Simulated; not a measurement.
input.yaml

```yaml
crystal:
  lattice:
    - [2.987911137, 0.0, 0.0]
    - [-1.4939555685, 2.5876069489, 0.0]
    - [0.0, 0.0, 9.553376301]
  atoms:
    - { symbol: Ge, position: [0.0, 0.0, 1.0] }
    - { symbol: Ge, position: [0.0, 0.0, 0.5] }
    - { symbol: Ge, position: [0.3333333333, 0.6666666667, 0.25] }
    - { symbol: Ge, position: [0.6666666667, 0.3333333333, 0.75] }
hamiltonian:
  xc: pbesol
  pseudopotentials:
    kind: paw
    paw:
      Ge: "pseudopotentials/Ge.paw"
basis:
  ecutwfc: 420
  fft_grid_basis: typed
kpoints:
  mp_grid: { grid: [16, 16, 5], shift: [0, 0, 0] }
magnetization:
  spin_polarized: false
scf:
  occupations: { method: fermi_dirac, width: 0.1 }
```

Terminal output

```
Warning: the record states the generating functional pbe (its physics header spells it `PBE`), which answers neither for hamiltonian.xc's functional nor for the pbesol family's — results may be inconsistent (PPs are generated against a specific XC)
Engine: dft, aarch64-unknown-linux-gnu
Pseudopotentials: kind: paw
Pseudopotential: Ge, paw, valence charge 14, recommended cutoff 420 eV (normal) 
Functional definition: PBEsol
  exchange = pbesol_x
  correlation = pbesol_c
Crystal: 4 atoms, lattice volume = 73.862 Å³
Basis set: ecut = 420 eV, 1399 PW (Γ)
Bands: 32, of which v1, the nominal top of the filled ones, is band 28 counted from 1 (27 counted from 0)
Symmetry: 24 space group operations
Space group: P63/mmc (ITA 194), of the structure as read, at distance tolerance 4.2e-5 Å
k-points: 90 of 1280
Non-local potential: Ge, projectors of the file, l = 0: 2, l = 1: 2, l = 2: 3, l = 3: 1
PAW form: soft (Blöchl's): semilocal exchange-correlation on the pseudo side does not see the compensation charge
PAW frozen core: Ge, regenerated for the run's functional, and the local potential with it (the file was generated under x = pbe(κ = 0.804, μ = 0.2195149727645171), c = pbe(β = 0.06672455060314922))
PAW one-centre angular grid: Ge, 590 points (default); XC on 64 Gauss nodes
Initial density: superposition of atomic densities (neutral atoms: chi_scale 0, normalization atom), corrected by the library's trained network
Initial wavefunctions: pseudopotential atomic-orbital guess
Functional: x = pbesol(κ = 0.804, μ = 0.12345679012345678), c = pbesol(β = 0.046)
SCF iter   1: F=—  HF=-17012.894607 eV  |F-HF|=—  |Δ(HF+E_count)|=         —  Δρ=1.91e-3  dr2=2.51e-3  ethr=1.77e-3  ⟨swp⟩=5.5  Hψ=22235  notcnv=0  defer=8
automatic band count: the SCF goes on with 36 bands, as 32 were too few: the levels above may hold too much charge
SCF iter   2: F=—  HF=-17012.892404 eV  |F-HF|=—  |Δ(HF+E_count)|=   2.20e-3  Δρ=8.97e-4  dr2=8.17e-4  ethr=4.49e-6  ⟨swp⟩=2.0  Hψ=5927  notcnv=0  defer=10
SCF iter   3: F=—  HF=-17012.892324 eV  |F-HF|=—  |Δ(HF+E_count)|=   7.92e-5  Δρ=4.65e-4  dr2=2.40e-4  ethr=1.46e-6  ⟨swp⟩=1.0  Hψ=3131  notcnv=0  defer=10
SCF iter   4: F=—  HF=-17012.892280 eV  |F-HF|=—  |Δ(HF+E_count)|=   4.46e-5  Δρ=6.54e-5  dr2=1.87e-6  ethr=4.28e-7  ⟨swp⟩=2.0  Hψ=3546  notcnv=0  defer=10
SCF iter   5: F=—  HF=-17012.892283 eV  |F-HF|=—  |Δ(HF+E_count)|=   3.45e-6  Δρ=1.50e-5  dr2=1.93e-7  ethr=3.33e-9  ⟨swp⟩=2.0  Hψ=5450  notcnv=0  defer=10
SCF iter   6: F=-17012.892283 eV  HF=-17012.892283 eV  |F-HF|=4.97e-8  |Δ(HF+E_count)|=   1.19e-7  Δρ=8.88e-6  dr2=5.12e-8  ethr=1.79e-10  ⟨swp⟩=2.2  Hψ=6141  notcnv=0
SCF 1 converged in 6 iterations: F = -17012.892283 eV  dr2 = 5.12e-8
SCF converged after 6 iterations
Free energy (F): -17012.892283 eV
Harris-Foulkes:  -17012.892283 eV  (|F-HF|=4.97e-8)
Internal energy: -17012.824830 eV  (E = F + TS)
E sigma→0 (E₀):  -17012.858557 eV
Entropy (-TS):   -0.067453 eV (-16.863 meV/atom)
Fermi energy:    11.357215 eV
--- Per-component energies (eV) ---
  E_band       = -440.615769
  E_kinetic    = 442.510859
  E_local      = -8446.014284  (includes V_loc(G=0)·N_el)
  E_nonlocal   = 1666.173641
  E_hartree    = 3690.455922
  E_xc         = -301.129396
  E_vxc        = -259.968044  (∫ρ·V_xc dr)
  E_paw        = -7900.850675  (= ΣΔE_a)
  E_vpaw       = -1224.229549  (= ΣTr[D̂ρ^β])
  E_aug_tail   = 0.001379  (compensation charges beyond the density's cutoff)
  E_ewald      = -6167.644021
  E_core_change = 3.671745  (= ΣΔE_core)
  E_smearing   = -0.067453  (= −TS)
  E_closure    = -0.000000  (closes the sum)
  Σ components = -17012.892283   (vs F -17012.892283, Δ=0.00e0)
```

Cost: the run behind this (4 atoms in its input) took 5.7 s of wall time on 2 threads (processor not recorded). The program was a development build.
